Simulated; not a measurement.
# Time and memory for Al16AsN15

```yaml
crystal:
  lattice:
    - [6.226, 0.0, 0.0]
    - [-3.113, 5.391874164, 0.0]
    - [0.0, 0.0, 9.962]
  atoms:
    - { symbol: Al, position: [0.1666666667, 0.3333333333, -0.0498693279] }
    - { symbol: Al, position: [0.1666666667, 0.3333333333, 0.4991704564] }
    - { symbol: Al, position: [0.1711579958, 0.8355789979, 0.000573198] }
    - { symbol: Al, position: [0.1602172108, 0.8301086054, 0.5044954216] }
    - { symbol: Al, position: [0.6644210021, 0.3288420042, 0.000573198] }
    - { symbol: Al, position: [0.6698913946, 0.3397827892, 0.5044954216] }
    - { symbol: Al, position: [0.6644210021, 0.8355789979, 0.000573198] }
    - { symbol: Al, position: [0.6698913946, 0.8301086054, 0.5044954216] }
    - { symbol: Al, position: [0.3503496072, 0.1496503928, 0.2643137473] }
    - { symbol: Al, position: [0.3376187446, 0.1623812554, 0.7428165137] }
    - { symbol: Al, position: [0.3503496072, 0.7006992143, 0.2643137473] }
    - { symbol: Al, position: [0.3376187446, 0.6752374892, 0.7428165137] }
    - { symbol: Al, position: [0.7993007857, 0.1496503928, 0.2643137473] }
    - { symbol: Al, position: [0.8247625108, 0.1623812554, 0.7428165137] }
    - { symbol: Al, position: [0.8333333333, 0.6666666667, 0.2480255748] }
    - { symbol: Al, position: [0.8333333333, 0.6666666667, 0.7563369943] }
    - { symbol: As, position: [0.1666666667, 0.3333333333, 0.1747396211] }
    - { symbol: "N", position: [0.1666666667, 0.3333333333, 0.6942693113] }
    - { symbol: "N", position: [0.16964855, 0.834824275, 0.193222854] }
    - { symbol: "N", position: [0.1597413728, 0.8298706864, 0.6904948001] }
    - { symbol: "N", position: [0.665175725, 0.33035145, 0.193222854] }
    - { symbol: "N", position: [0.6701293136, 0.3402586272, 0.6904948001] }
    - { symbol: "N", position: [0.665175725, 0.834824275, 0.193222854] }
    - { symbol: "N", position: [0.6701293136, 0.8298706864, 0.6904948001] }
    - { symbol: "N", position: [0.336458213, 0.163541787, 0.4518833034] }
    - { symbol: "N", position: [0.3391813505, 0.1608186495, 0.929290462] }
    - { symbol: "N", position: [0.336458213, 0.672916426, 0.4518833034] }
    - { symbol: "N", position: [0.3391813505, 0.678362701, 0.929290462] }
    - { symbol: "N", position: [0.827083574, 0.163541787, 0.4518833034] }
    - { symbol: "N", position: [0.821637299, 0.1608186495, 0.929290462] }
    - { symbol: "N", position: [0.8333333333, 0.6666666667, 0.4391905269] }
    - { symbol: "N", position: [0.8333333333, 0.6666666667, 0.9468659428] }
kpoints:
  mp_grid: { grid: [4, 4, 2] }
scf:
  occupations: { method: fermi_dirac, width: 0.01 }
hamiltonian:
  xc: r2scan
  pseudopotentials: { kind: paw }
output:
  forces: true
  stress: true
  populations: true
  efg:
    quadrupole_moments_barn: { Al: 0.1466, As: 0.311, "N": 0.02044 }
    contact_densities: true
  write_density: true
  write_potential: true
  elf: true
  volumetric_format: npy
```

```sh
dft run input.yaml --threads 1 --pin off --max-ram 3072MiB --backend cpu --events-out ev --progress --plain --runs-dir out
```

It runs on 1 thread of AMD EPYC 9R14 (Zen 4) (x86_64; 4 cores open to the job, memory cap 3.0 GiB, no GPU), a shared host with a load of 0.1 a core.

Problem. How much time and memory should be set aside?

Solution. About 41 s of wall time (41 s of CPU time) and 1.3 GiB. The run holds 138 valence electrons in 101 bands, about 8497 plane waves a k-point and 8 irreducible k-points, and took 8 SCF iterations. Times on a shared host vary by tens of per cent.
